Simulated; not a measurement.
Defects and dopants in LaS

Calculated with a plane-wave PAW code (scalar-relativistic, PAW set soft_2), not measured. The host crystal, relaxed (Kohn–Sham gap 0.00 eV):

```xyz
2
Lattice="0.0000 2.9414 2.9414 2.9414 0.0000 2.9414 2.9414 2.9414 0.0000" Properties=species:S:1:pos:R:3 pbc="T T T"
La    2.9414    2.9414    2.9414
S     0.0000    0.0000    0.0000
```

Atoms are relaxed in small periodic supercells at the host's cell. Formation energies are those of the neutral defect, with atoms from and to the elements' standard states and no corrections; they are left out where an element with a U changes, an open 4f shell is known to end too high at times, atoms moved far or the cell holds a carrier in a band. Distances are those to the atoms of the nearest element, out to 1.25 times the shortest (mean and range); atoms of other elements can lie among them. They are left out where the atom moved off its site or the cell is too small to hold the shell. Moments under 0.05 μB aren't shown.

| defect | method | host atoms | formation energy (eV) | nearest element, host → defect (Å) | notes |
| --- | --- | --- | --- | --- | --- |
| O on an S site | PBE | 32 | -0.43 | 6 La: 2.94 → 2.78 | a |
| La on an S site | PBE | 32 | 8.04 | 6 La: 2.94 → 3.00 | a |
| Hf on a La site | PBE | 32 | 2.88 | 6 S: 2.94 → 2.75 (2.69 to 2.82) | b |

Notes: a, atoms kept the symmetry of the start, so a distorted state could lie lower; b, one start alone.

Among the PBE rows the formation energy rises in the order O on an S site (-0.43), Hf on a La site (2.88), La on an S site (8.04).

Caveats: small cells.

Wall time of the runs, where recorded: PBE cell relaxation (3 runs, 2 atoms), 1.4 to 2.3 s each; PBE single point (3 runs, 32 atoms), 4.1 to 12 s each; PBE relaxation (3 runs, 32 atoms), 22 s to 11 min each. They ran on 8 threads of various AMD EPYC, Arm Neoverse and Intel Xeon processors. The times give a sense of scale, and aren't a controlled comparison. The machines were shared with other jobs. The program was a development build.
